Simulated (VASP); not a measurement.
# NaH: density of states

NaH, Pm-3m (no. 221), 2 atoms in the cell. PBEsol; PAW potentials Na_pv, H (PBE set).

What the run is for: density of states.

## Input

INCAR.step1:
```
GGA = PS ; ISMEAR = 0
SIGMA = 0.03 ; LWAVE = F
LCHARG = T ; NBANDS = 20
PREC = Accurate ; LASPH = T
LREAL = F ; ALGO = Normal
EDIFF = 1E-6 ; NELM = 120
GGA_COMPAT = F ; ENCUT = 520
EFERMI = MIDGAP
```

INCAR.step2, as INCAR.step1 but for:
```
- ISMEAR = 0
- SIGMA = 0.03
- LCHARG = T
+ ISMEAR = -5
+ LCHARG = F
+ NEDOS = 4001
+ LORBIT = 11
+ EMIN = -15.225
+ EMAX = 9.775
+ ICHARG = 11
```

KPOINTS.step1:
```
k-points
0
Gamma
  8 8 8
```

KPOINTS.step2:
```
Automatic mesh
0
Gamma
  27 27 27
  0 0 0
```

POSCAR:
```
NaH
1.0
    2.9551240000      0.0000000000      0.0000000000
    0.0000000000      2.9551240000      0.0000000000
    0.0000000000      0.0000000000      2.9551240000
Na H
1 1
Direct
    0.0000000000      0.0000000000      0.0000000000
    0.5000000000      0.5000000000      0.5000000000
```

Commands (each step's output is kept before the next begins):
```
cat potpaw_PBE.64/Na_pv/POTCAR potpaw_PBE.64/H/POTCAR > POTCAR
cp INCAR.step1 INCAR
cp KPOINTS.step1 KPOINTS
mpirun -np 1 vasp_std > vasp.out
cp INCAR.step2 INCAR
cp KPOINTS.step2 KPOINTS
mpirun -np 1 vasp_std > vasp.out
```

## Result

- Gap on the mesh (eV): 0.858
- Fermi level (eV): 1.775

VASP 6.6.1 took 35 s on 1 core (Intel Xeon 6975P-C (Granite Rapids)), a shared host.
